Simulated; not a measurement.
**LaC2 (110): surface energy and levels**

Aim: for LaC2, compute energy, relaxation and work function or band edges of the (110) face.

Method: DFT PBE, scalar-relativistic, plane waves, PAW.

3 further runs of the same task are left out: 1 that didn't finish, 2 set aside as unsound or not needed.

## 1. Starting point

It takes space group I4/mmm (No. 139, tetragonal). Conventional cell: a = 3.951 Å, b = 3.951 Å, c = 6.576 Å, α = 90.00°, β = 90.00°, γ = 90.00°. Around La (site symmetry 4/mmm) lie 10 C at 2.64 to 2.87 Å. C (site symmetry 4mm) is surrounded by 1 C at 1.29 Å.

Coordinates:

```
La C
1.0
    -1.97539    1.97539    3.28808
     1.97539   -1.97539    3.28808
     1.97539    1.97539   -3.28808
La C
1 2
Direct
  0.00000 0.00000 0.00000
  0.40155 0.40155 0.00000
  0.59845 0.59845 0.00000
```

It is the result of an earlier relaxation at this level (volume 17.11 Å³/atom; gap on the mesh: none (metal)).

## 2. Bulk reference on the slab's mesh

Contents of input.yaml:

```yaml
crystal:
  lattice:
    - [4.3146080418, 0.0, 0.0]
    - [0.6969715038, 4.257942376, 0.0]
    - [1.808818269, -2.128971188, 2.7936252164]
  atoms:
    - { symbol: La, position: [0.0, 0.0, 0.0] }
    - { symbol: C, position: [0.5984452802, 0.5984452802, 0.0] }
    - { symbol: C, position: [0.4015547198, 0.4015547198, 0.0] }
basis:
  ecutwfc: 420
kpoints:
  mp_grid: { grid: [8, 8, 12] }
hamiltonian:
  xc: pbe
scf:
  occupations: { method: gaussian, width: 0.1 }
output:
  forces: true
  stress: true
  eigenvalues: true
```

Started as:

```
$ dft run input.yaml --threads 2 --pin off --max-ram 5632MiB --backend cpu --events-out ev --progress --plain --runs-dir out
```

Standard output, shortened:

```text
Warning: crystal.symmetry: narrowed to the stabiliser of the k-point mesh — unitary ops 16 → 4; excluded 12 operations that carry a point of the 8×8×12 mesh (shift [0, 0, 0]) off the mesh (the run samples exactly the mesh kpoints.mp_grid names, as under crystal.symmetry.detect: false, and [...]
Warning: RAYON_NUM_THREADS=2 ignored (pool sized by the plan → 2); use --threads N
[...]
Pseudopotentials: kind: paw
Pseudopotential: La, paw, valence charge 11, recommended cutoff 420 eV (normal), La.paw
Pseudopotential: C, paw, valence charge 4, recommended cutoff 420 eV (normal), C.paw
Functional definition: PBE
[...]
Crystal: 3 atoms, lattice volume = 51.323 Å³
Basis set: ecut = 420 eV, 1007 PW (Γ), exchange–correlation on 60×60×54 points (8 copies of the dense FFT grid, shifted against one another)
Bands: 14, of which v1, the nominal top of the filled ones, is band 10 counted from 1 (9 counted from 0)
Symmetry: 4 space group operations
k-points: 222 of 768
[...]
SCF iter   1: F=—  HF=-6752.469991 eV  |F-HF|=—  |Δ(HF+E_count)|=         —  Δρ=2.58e-3  dr2=5.94e-3  ethr=1.77e-3  ⟨swp⟩=4.1  Hψ=14184  notcnv=0
[...]
SCF iter   6: F=-6752.470831 eV  HF=-6752.470831 eV  |F-HF|=1.35e-8  |Δ(HF+E_count)|=   2.79e-7  Δρ=6.63e-6  dr2=2.61e-8  ethr=5.26e-10  ⟨swp⟩=7.0  Hψ=15758  notcnv=0
[...]
SCF converged after 6 iterations
Free energy (F): -6752.470831 eV
[...]
E sigma→0 (E₀):  -6752.468447 eV
Entropy (-TS):   -0.004770 eV (-1.590 meV/atom)
Fermi energy:    10.378557 eV
[...]
--- Forces (eV/Å), atoms counted from 1 ---
  atom   1  La     0.00000000     0.00000000     0.00000000
  atom   2  C      0.00056931     0.00048369     0.00000000
  atom   3  C     -0.00056931    -0.00048369    -0.00000000
[...]
--- Stress (GPa, compression-positive) ---
        0.004133      -0.064285      -0.059194
       -0.064285       0.025178       0.069671
       -0.059194       0.069671      -0.041147
  P = ⅓ Tr σ = -0.0039 GPa (-0.039 kbar)
--- Band table (eV; the first three rows and the last of 222) ---
  k-point 0: bands = ["-22.1850", "-5.7197", "-5.7182", "-5.5749", "-4.3891", "5.3485", "5.5698", "7.1512", "7.1521", "10.2645", "10.2652", "10.9564", "12.1847", "12.7691"]
[...]
```

Run time: 3.4 s. Hardware: 2 threads of Arm Neoverse V2, shared host; peak memory 0.43 GiB.

## 3. Changing settings: scf.algorithm density_mixing

input.yaml: that of step 2 with these lines changed.

```diff
@@ -17,5 +17,6 @@
   occupations: { method: gaussian, width: 0.1 }
+  algorithm: density_mixing
 output:
   forces: true
+  eigenvalues: true
   stress: true
-  eigenvalues: true
```

Started as:

```
$ dft run input.yaml --threads 2 --pin off --max-ram 5632MiB --backend cpu --events-out ev --progress --plain --runs-dir out
```

Standard output, shortened:

```text
Warning: crystal.symmetry: narrowed to the stabiliser of the k-point mesh — unitary ops 16 → 4; excluded 12 operations that carry a point of the 8×8×12 mesh (shift [0, 0, 0]) off the mesh (the run samples exactly the mesh kpoints.mp_grid names, as under crystal.symmetry.detect: false, and [...]
Warning: RAYON_NUM_THREADS=2 ignored (pool sized by the plan → 2); use --threads N
[...]
[... 4 set-up lines as earlier in the session ...]
[...]
Crystal: 3 atoms, lattice volume = 51.323 Å³
Basis set: ecut = 420 eV, 1007 PW (Γ), exchange–correlation on 60×60×54 points (8 copies of the dense FFT grid, shifted against one another)
Bands: 14, of which v1, the nominal top of the filled ones, is band 10 counted from 1 (9 counted from 0)
[... 1 set-up line as earlier in the session ...]
k-points: 222 of 768
[...]
SCF iter   1: F=—  HF=-6752.469991 eV  |F-HF|=—  |Δ(HF+E_count)|=         —  Δρ=2.58e-3  dr2=5.94e-3  ethr=1.77e-3  ⟨swp⟩=4.1  Hψ=14184  notcnv=0
[...]
SCF iter   6: F=-6752.470831 eV  HF=-6752.470831 eV  |F-HF|=1.35e-8  |Δ(HF+E_count)|=   2.79e-7  Δρ=6.63e-6  dr2=2.61e-8  ethr=5.26e-10  ⟨swp⟩=7.0  Hψ=15758  notcnv=0
[...]
SCF converged after 6 iterations
Free energy (F): -6752.470831 eV
[...]
E sigma→0 (E₀):  -6752.468447 eV
Entropy (-TS):   -0.004770 eV (-1.590 meV/atom)
Fermi energy:    10.378557 eV
[...]
--- Forces (eV/Å), atoms counted from 1 ---
  atom   1  La     0.00000000     0.00000000     0.00000000
  atom   2  C      0.00056931     0.00048369     0.00000000
  atom   3  C     -0.00056931    -0.00048369    -0.00000000
[...]
--- Stress (GPa, compression-positive) ---
        0.004133      -0.064285      -0.059194
       -0.064285       0.025178       0.069671
       -0.059194       0.069671      -0.041147
  P = ⅓ Tr σ = -0.0039 GPa (-0.039 kbar)
--- Band table (eV; the first three rows and the last of 222) ---
  k-point 0: bands = ["-22.1850", "-5.7197", "-5.7182", "-5.5749", "-4.3891", "5.3485", "5.5698", "7.1512", "7.1521", "10.2645", "10.2652", "10.9564", "12.1847", "12.7691"]
[...]
```

It took 3.4 s on 2 threads of Arm Neoverse V2, shared host; peak memory 0.43 GiB.

```csv
run,ending,energy change,pressure (GPa),gap (eV),force (eV/Å),cycles,time
step 2,converged,0,0.0,0.00,0.00,6,3.4 s
variant,converged,0.0 meV/atom,0.0,0.00,0.00,6,3.4 s
```

Energy and cycle count are those of the reference, so the change (solver) left the result and the number of cycles as they were.

The bulk reference has the slab's in-plane cell, mesh and smearing. Its energy with the smearing taken to zero: -2250.8228 eV/atom.

## 4. Cutting the (110) slab

Miller indices refer to the conventional cell of the relaxed bulk, I4/mmm (No. 139): a = 3.951 Å, b = 3.951 Å, c = 6.576 Å, α = 90.00°, β = 90.00°, γ = 90.00°.

The slab is a (110) slab, 8.4 Å thick as cut, with 15 Å of vacuum; its outer planes are LaC2 (top) and LaC2 (bottom).

The slab as cut. Layers, bottom to top:

```csv
plane,atoms per cell,height over the lowest (Å)
1,LaC2,0.00
2,LaC2,2.79
3,LaC2,5.59
4,LaC2,8.38
```

## 5. The slab as cut, atoms at the bulk's places

A dipole layer in the vacuum cancels the field that periodic copies would set up if the slab's two faces differ.

Contents of input.yaml:

```yaml
crystal:
  lattice:
    - [4.3146080418, 0.0, 0.0]
    - [0.6969715038, 4.257942376, 0.0]
    - [0.0, 0.0, 23.3808756491]
  atoms:
    - { symbol: La, position: [0.5, 0.5, 0.3207749835] }
    - { symbol: C, position: [0.0984452802, 0.0984452802, 0.3207749835] }
    - { symbol: C, position: [0.9015547198, 0.9015547198, 0.3207749835] }
    - { symbol: La, position: [0.0, 0.0, 0.4402583278] }
    - { symbol: C, position: [0.5984452802, 0.5984452802, 0.4402583278] }
    - { symbol: C, position: [0.4015547198, 0.4015547198, 0.4402583278] }
    - { symbol: La, position: [0.5, 0.5, 0.5597416722] }
    - { symbol: C, position: [0.0984452802, 0.0984452802, 0.5597416722] }
    - { symbol: C, position: [0.9015547198, 0.9015547198, 0.5597416722] }
    - { symbol: La, position: [0.0, 0.0, 0.6792250165] }
    - { symbol: C, position: [0.5984452802, 0.5984452802, 0.6792250165] }
    - { symbol: C, position: [0.4015547198, 0.4015547198, 0.6792250165] }
basis:
  ecutwfc: 420
kpoints:
  mp_grid: { grid: [8, 8, 1] }
hamiltonian:
  xc: pbe
scf:
  occupations: { method: gaussian, width: 0.1 }
output:
  forces: true
  eigenvalues: true
  write_density: true
  write_potential: true
  elf: true
  volumetric_format: npy
efield:
  axis: 3
  dipole_correction: true
  ramp_width: 0.04
```

Started as:

```
$ dft run input.yaml --threads 2 --pin off --max-ram 5632MiB --backend cpu --events-out ev --progress --plain --runs-dir out
```

Standard output, shortened:

```text
Warning: RAYON_NUM_THREADS=2 ignored (pool sized by the plan → 2); use --threads N
[...]
[... 4 set-up lines as earlier in the session ...]
[...]
Crystal: 12 atoms, lattice volume = 429.538 Å³
Basis set: ecut = 420 eV, 8357 PW (Γ), exchange–correlation on 60×60×320 points (8 copies of the dense FFT grid, shifted against one another)
Bands: 50, of which v1, the nominal top of the filled ones, is band 38 counted from 1 (37 counted from 0)
[... 1 set-up line as earlier in the session ...]
k-points: 21 of 64
[...]
SCF iter   1: F=—  HF=-27008.506317 eV  |F-HF|=—  |Δ(HF+E_count)|=         —  Δρ=2.70e-3  dr2=1.98e-1  ethr=1.77e-3  p=0.000 e·Å  D=6.80e-14 V/Å  ΔV_dip=-0.00 eV  dr2_dipole=9.97e-10  V_vac-E_F(+/−)=2.46/2.46 eV  ⟨swp⟩=8.1  Hψ=5605  notcnv=0
[...]
WARN: The output density's exchange-correlation potential varies sharply where the density is thin. Do not read a vacuum level from v_tot or v_xc, or from such a field of the output density. On a cell that repeats whose density bears no net charge and no dipole along the vacuum's axis use [...]
SCF converged after 7 iterations
Free energy (F): -27008.490042 eV
[...]
E sigma→0 (E₀):  -27008.481058 eV
Entropy (-TS):   -0.017968 eV (-1.497 meV/atom)
Fermi energy:    4.038410 eV
Dipole field:    D = -0.000003 V/Å  (p = -0.000008 e·Å, saw-weighted, corrected)
Work function:   Φ+ = 1.8803 eV   Φ− = 1.8803 eV
Levels:          The Fermi level and band energies are counted from a zero that moves with the ramp; work functions are not
[...]
--- Forces (eV/Å), atoms counted from 1 ---
  atom   1  La     0.00000000    -0.00000000     0.79677396
  atom   2  C      0.01587461     0.01348740    -0.24659555
  atom   3  C     -0.01587461    -0.01348740    -0.24659555
  atom   4  La     0.00000000     0.00000000     0.05423678
  atom   5  C      0.14365243     0.12205010    -0.22753779
  atom   6  C     -0.14365243    -0.12205010    -0.22753779
  atom   7  La     0.00000000     0.00000000    -0.05423362
  atom   8  C      0.14367156     0.12206635     0.22754589
[...]
--- Band table (eV; the first three rows and the last of 21) ---
[...]
```

It took 27 s on 2 threads of Arm Neoverse V2, shared host; peak memory 0.76 GiB.

Read from this run: work function 1.88 eV.

The maps below are laid out on this run's own conventional cell (a, b, c = 5.587, 6.576, 23.381 Å).

Density in a lattice plane of the grid's cell (edges 6.58 and 23.38 Å, at 0.000 of the third edge), which holds La and C.

Ten even steps from ' ' (0.00 e/Å³) to '@' (2.14 e/Å³):
```
            
            
            
            
            
##..==++==..
##..::--::..
....  ==  ..
@@##::**::##
..    ..    
**::##@@##::
==  ......  
--::..##..::
++==..##..==
            
            
            
            
            
            
```
Columns run along the first of these edges and rows up along the second, over one cell in 6 and 20 even steps from the bottom left corner. Atoms in the plane (fractional): La at (0.50, 0.32), C at (0.10, 0.32), C at (0.90, 0.32), La at (0.00, 0.44), C at (0.60, 0.44), C at (0.40, 0.44), La at (0.50, 0.56), C at (0.10, 0.56), C at (0.90, 0.56), La at (0.00, 0.68), C at (0.60, 0.68), C at (0.40, 0.68).

ELF in the same plane.

Values, 12 rows by 6 columns:
```
0.00 0.00 0.00 0.00 0.00 0.00
0.00 0.00 0.00 0.00 0.00 0.00
0.21 0.03 0.41 0.25 0.41 0.03
0.15 0.45 0.84 0.87 0.84 0.45
0.80 0.86 0.35 0.64 0.35 0.86
0.12 0.13 0.13 0.12 0.13 0.13
0.64 0.35 0.86 0.80 0.86 0.35
0.87 0.84 0.45 0.15 0.45 0.84
0.25 0.41 0.03 0.21 0.03 0.41
0.00 0.00 0.00 0.00 0.00 0.00
0.00 0.00 0.00 0.00 0.00 0.00
0.00 0.00 0.00 0.00 0.00 0.00
```
Columns run along the first of these edges and rows up along the second, over one cell in 6 and 12 even steps from the bottom left corner. Atoms in the plane (fractional): La at (0.50, 0.32), C at (0.10, 0.32), C at (0.90, 0.32), La at (0.00, 0.44), C at (0.60, 0.44), C at (0.40, 0.44), La at (0.50, 0.56), C at (0.10, 0.56), C at (0.90, 0.56), La at (0.00, 0.68), C at (0.60, 0.68), C at (0.40, 0.68).

Both are smooth fields of the valence electrons: close to the nuclei they are not physical.

The highest ELF values outside the cores: 0.93 in the shell around C, 0.7 Å from C; 0.89 on the C–C line, 0.6 Å from C.

## 6. A run with other settings

input.yaml: that of step 5 with these lines changed.

```diff
@@ -26,2 +26,3 @@
   occupations: { method: gaussian, width: 0.1 }
+  max_iter: 75
 output:
@@ -29,6 +30,2 @@
   eigenvalues: true
-  write_density: true
-  write_potential: true
-  elf: true
-  volumetric_format: npy
 efield:
@@ -37 +34,4 @@
   ramp_width: 0.04
+magnetization:
+  spin_polarized: true
+  initial_magnetization: 1
```

Started as:

```
$ dft run input.yaml --threads 2 --pin off --max-ram 5632MiB --backend cpu --events-out ev --progress --plain --runs-dir out
```

Standard output, shortened:

```text
Warning: where an SCF of this run starts from atoms to list the orders of its open shells, La (sites 0, 3, 6, 9, from 0) starts with 0.13 μB on its 4f shell, in the place of the 0.08 μB that the deck gives it: an open f shell starts with all that it can hold by Hund's first rule. To start [...]
Warning: RAYON_NUM_THREADS=2 ignored (pool sized by the plan → 2); use --threads N
[...]
[... 4 set-up lines as earlier in the session ...]
[...]
Crystal: 12 atoms, lattice volume = 429.538 Å³
Basis set: ecut = 420 eV, 8357 PW (Γ), exchange–correlation on 60×60×320 points (8 copies of the dense FFT grid, shifted against one another)
Bands: 51, of which v1, the nominal top of the filled ones, is band 38 counted from 1 (37 counted from 0)
[... 1 set-up line as earlier in the session ...]
k-points: 21 of 64
[...]
Starting moments: Σ|m| = 1 μB on 12 of 12 sites
[...]
WARN: the starting moments were not kept: the SCF closed with an absolute magnetisation of 9.5e-6 μB, where they sum to 1 μB in size (12 sites). That is at most 0.1 of that sum. Measured as dr2_m measures the in/out step, that magnetisation stands 1.7e-12 eV from none, at or under the [...]
SCF converged after 13 iterations
Magnetization: 0.0000 μB (38.0000 up, 38.0000 down)
Absolute magnetization: 0.0000 μB (∫|ρ↑−ρ↓|, with the PAW one-centre terms)
Spin contamination: 0.0000 ħ² per cell (⟨S²⟩ above its minimum at these occupations)
[...]
Free energy (F): -27008.490042 eV
[...]
E sigma→0 (E₀):  -27008.481058 eV
Entropy (-TS):   -0.017968 eV (-1.497 meV/atom)
Fermi energy:    4.038406 eV
Dipole field:    D = -0.000000 V/Å  (p = -0.000001 e·Å, saw-weighted, corrected)
Work function:   Φ+ = 1.8804 eV   Φ− = 1.8804 eV
Levels:          The Fermi level and band energies are counted from a zero that moves with the ramp; work functions are not
[...]
--- Forces (eV/Å), atoms counted from 1 ---
  atom   1  La    -0.00000000     0.00000000     0.79676039
  atom   2  C      0.01591709     0.01352349    -0.24662962
  atom   3  C     -0.01591709    -0.01352349    -0.24662962
  atom   4  La     0.00000000     0.00000000     0.05426839
  atom   5  C      0.14360690     0.12201141    -0.22750606
  atom   6  C     -0.14360690    -0.12201141    -0.22750606
  atom   7  La    -0.00000000     0.00000000    -0.05426933
  atom   8  C      0.14360383     0.12200880     0.22750556
[...]
--- Band table (eV; the first three rows and the last of 42) ---
[...]
```

Run time: 73 s. Hardware: 2 threads of Arm Neoverse V2, shared host; peak memory 1 GiB.

## 7. Checking the result

The program finished normally, with warnings (given moment on shells, seeded moment not kept). Its log warns: «where an SCF of this run starts from atoms to list the orders of its open shells, La (sites 0, 3, 6, 9, from 0) starts with 0.13 μB on its 4f shell ...»

Look at the input: magnetization.spin_polarized is true; magnetization.initial_magnetization is 1. What could go wrong: unrealistic starting moment. The run ends with a total moment of 0.00 μB. No harm here: the energy lies within 1 meV an atom of the sound run's.

To undo it: delete magnetization.spin_polarized and magnetization.initial_magnetization (the default then holds).

```csv
run,ending,energy change,gap (eV),force (eV/Å),cycles,time
step 5,converged,0,0.00,0.80,7,27 s
altered,converged,0.0 meV/atom,0.00,0.80,13,73 s
```

With the changed spin polarisation the energy stays within 0.5 meV/atom: no moment survives, so both runs end on the same non-magnetic state.

(Part 1 of 2 ends here.)
